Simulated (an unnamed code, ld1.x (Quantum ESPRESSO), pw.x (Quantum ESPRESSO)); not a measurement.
# magnesium (Mg): does the TM potential hold in the solid?

ld1.x (Quantum ESPRESSO) 7.5 input, shortened:

```
&input
   title='Mg', zed=12., rel=1, dft='PBE', iswitch=3,
   config='[Ne] 3s2 3p0 3d-2'
 /
 &inputp
   pseudotype=2, tm=.true., lloc=-2, rcloc=1.90,
   nlcc=.true., rcore=1.75
 /
3
3S  1  0   2.00   0.00  1.90  1.90  0.0
3P  2  1   0.00   0.00  2.95  2.95  0.0
3D  3  2  -2.00   0.20  3.20  3.20  0.0
 &test
   configts(1)='3s2 3p0'
 /
```

Atomic tests: cutoffs needed: 6 Ry and 18 Ry (the cutoffs (Ry, on a coarse ladder) from which the occupation-weighted sum of valence levels, in a spherical-Bessel basis at the reference potential, stays within 10 and 1 mRy of its value at 400 Ry); ghost test: no extra level below or beside the all-electron valence levels (s, p, d, f tested) (spherical-Bessel basis up to 400 Ry, 20 bohr box); largest excitation error: +44 meV (all-electron minus pseudo) for 3s0 3p1, out of 5 test configurations.

Crystal test: sc Mg in pw.x 7.5, no spin, 11³ k-points, Fermi–Dirac smearing 0.01 Ry, cutoffs 50/200 Ry. The reference is all-electron LAPW (unnamed code) with the same functional, mesh and smearing; V0 and B0 come from Birch–Murnaghan fits to the pressures at five volumes. Errors are pseudo minus all-electron; Δ is the rms difference of the E(V) curves that follow from these fits, minima aligned, over ±6 % about the mean V0. Mesh and smearing are coarse, so the numbers serve the comparison and aren't converged zero-temperature values; the lattice is a test structure that the element need not adopt.

| V (Å³/atom) | P all-electron (GPa) | P pseudo (GPa) |
| --- | --- | --- |
| 26.402 | 1.08 | 0.88 |
| 27.097 | 0.42 | 0.24 |
| 27.792 | -0.17 | -0.33 |
| 28.487 | -0.69 | -0.82 |
| 29.182 | -1.14 | -1.27 |

All-electron: a0 = 3.021 Å (V0 = 27.58 Å³/atom), B0 = 22.7 GPa.

Pseudopotential: mean pressure error (GPa): -0.16; a0 (Å): 3.014; a0 error (%): -0.24; B0 error (%): -0.5; Δ (meV/atom): 1.0. The largest radius (3.20 bohr) exceeds half the bond length (2.86 bohr), so the spheres overlap, which is one possible source of error among others.

Q: At the middle volume, how do free energy and pressure move when the wave cutoff is lowered (ecutrho kept at four times it)?

A:

| cutoff (Ry) | shift of F (meV/atom) | shift of P (GPa) |
| --- | --- | --- |
| 22 | +4.1 | -0.07 |
| 30 | +1.5 | -0.00 |
| 40 | +0.6 | -0.01 |

Input at the middle volume:

```
&control
  calculation='scf', prefix='x', pseudo_dir='./', outdir='./tmp', tstress=.true., disk_io='none'
/
&system
  ibrav=0, nat=1, ntyp=1, ecutwfc=50, ecutrho=200, nbnd=8,
  occupations='smearing', smearing='fd', degauss=0.01
/
&electrons
  conv_thr=1e-09, mixing_beta=0.4, electron_maxstep=70
/
ATOMIC_SPECIES
Mg 1.0 Mg.UPF
CELL_PARAMETERS angstrom
  3.02905110 0.00000000 0.00000000
  0.00000000 3.02905110 0.00000000
  0.00000000 0.00000000 3.02905110
ATOMIC_POSITIONS crystal
Mg 0.0000 0.0000 0.0000
K_POINTS automatic
11 11 11 0 0 0
```

```bash
pw.x < Mg.scf.in > Mg.scf.out
```

Lines of the output:

```
Message from routine setup:
     using ibrav=0 with symmetry is DISCOURAGED, use correct ibrav instead
     lattice parameter (alat)  =       5.7241  a.u.
     unit-cell volume          =     187.5497 (a.u.)^3
     number of electrons       =         2.00
     number of Kohn-Sham states=            8
     kinetic-energy cutoff     =      50.0000  Ry
     charge density cutoff     =     200.0000  Ry
     scf convergence threshold =      1.0E-09
     Exchange-correlation= PBE
     number of k points=    56  Fermi-Dirac smearing, width (Ry)=  0.0100
     iteration #  1     ecut=    50.00 Ry     beta= 0.40
     total energy              =      -2.17568103 Ry
     estimated scf accuracy    <       0.00360621 Ry
     iteration #  2     ecut=    50.00 Ry     beta= 0.40
     total energy              =      -2.17534527 Ry
     estimated scf accuracy    <       0.00117272 Ry
     iteration #  3     ecut=    50.00 Ry     beta= 0.40
     total energy              =      -2.17538097 Ry
     estimated scf accuracy    <       0.00000136 Ry
     iteration #  4     ecut=    50.00 Ry     beta= 0.40
     total energy              =      -2.17538108 Ry
     estimated scf accuracy    <       0.00000073 Ry
     iteration #  5     ecut=    50.00 Ry     beta= 0.40
     total energy              =      -2.17538110 Ry
     estimated scf accuracy    <          3.0E-09 Ry
     iteration #  6     ecut=    50.00 Ry     beta= 0.40
     total energy              =      -2.17538110 Ry
     estimated scf accuracy    <          1.1E-09 Ry
     iteration #  7     ecut=    50.00 Ry     beta= 0.40
     the Fermi energy is     2.4377 ev
!    total energy              =      -2.17538110 Ry
     estimated scf accuracy    <          1.3E-11 Ry
     smearing contrib. (-TS)   =      -0.00190864 Ry
     The total energy is F=E-TS. E is the sum of the following terms:
     one-electron contribution =       1.09799984 Ry
     hartree contribution      =       0.00536693 Ry
     xc contribution           =      -1.29412830 Ry
     ewald contribution        =      -1.98271093 Ry
     convergence has been achieved in   7 iterations
          total   stress  (Ry/bohr**3)                   (kbar)     P=       -3.26
     Message from routine punch:
     Nothing written, as per user request (disk_io='none')
```

The run at the middle volume (56 k-points, 7 iterations) took about 3 s on one core of a shared host (Neoverse-V2, 192 threads, 1485 GiB, load 47).
